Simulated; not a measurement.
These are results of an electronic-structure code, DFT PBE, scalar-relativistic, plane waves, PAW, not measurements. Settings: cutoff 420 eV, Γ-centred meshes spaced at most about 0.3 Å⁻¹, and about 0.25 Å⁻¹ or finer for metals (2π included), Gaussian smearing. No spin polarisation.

These are static total energies at zero pressure.

Compare these two cells of Cd3TePb4, each relaxed at this level.

A.

```
Cd Te Pb
1.0
     6.74194    0.00000    0.00000
    -3.37097    5.83869    0.00000
     0.00000    0.00000    6.28874
Cd Te Pb
3 1 4
Direct
  0.50000 0.00000 0.00000
  0.00000 0.50000 0.00000
  0.50000 0.50000 0.00000
  0.00000 0.00000 0.50000
  0.50000 0.00000 0.50000
  0.00000 0.50000 0.50000
  0.50000 0.50000 0.50000
  0.00000 0.00000 0.00000
```

B.

```
Cd Te Pb
1.0
    -3.88908    3.88908    3.88908
     3.88908   -3.88908    3.88908
     3.88908    3.88908   -3.88908
Cd Te Pb
3 1 4
Direct
  0.00000 0.50000 0.50000
  0.50000 0.00000 0.50000
  0.50000 0.50000 0.00000
  0.00000 0.00000 0.00000
  0.50000 0.50000 0.50000
  0.00000 0.00000 0.50000
  0.00000 0.50000 0.00000
  0.50000 0.00000 0.00000
```

Problem. Which would you expect to be lower, and how large is the difference?

Solution. B is lower, by 23 meV/atom. A has space group P6/mmm (No. 191), 30.9 Å³/atom and no gap on its mesh; B has space group Im-3m (No. 229), 29.4 Å³/atom and no gap. Counting Cd or Pb atoms around Te (for each partner element, those within 1.25 times its shortest distance or 1.15 times the sum of covalent radii, where it is the nearest in units of that sum or under 1.3; the shortest distance is added where it is long for a bond), A has Te 8 and B has Te 8 from 3.4 Å. The denser one is the lower, and pressure would at first widen the difference. Even the lower one lies +0.03 eV/atom against the reference forms of the elements (uncorrected), so neither is stable at this level. Both come from invented guesses. The lowest form computed isn't among them: it has space group Fmm2 (No. 42), 29.6 Å³/atom and lies 33 meV/atom below the best shown.

For metals, differences of a few meV/atom aren't resolved. These runs have no spin–orbit coupling, which can matter for Pb and Te. Cells relaxed within their symmetry can be saddle points. Some structure types and database cells were kept out of the candidates from the start, so a known form may be missing.
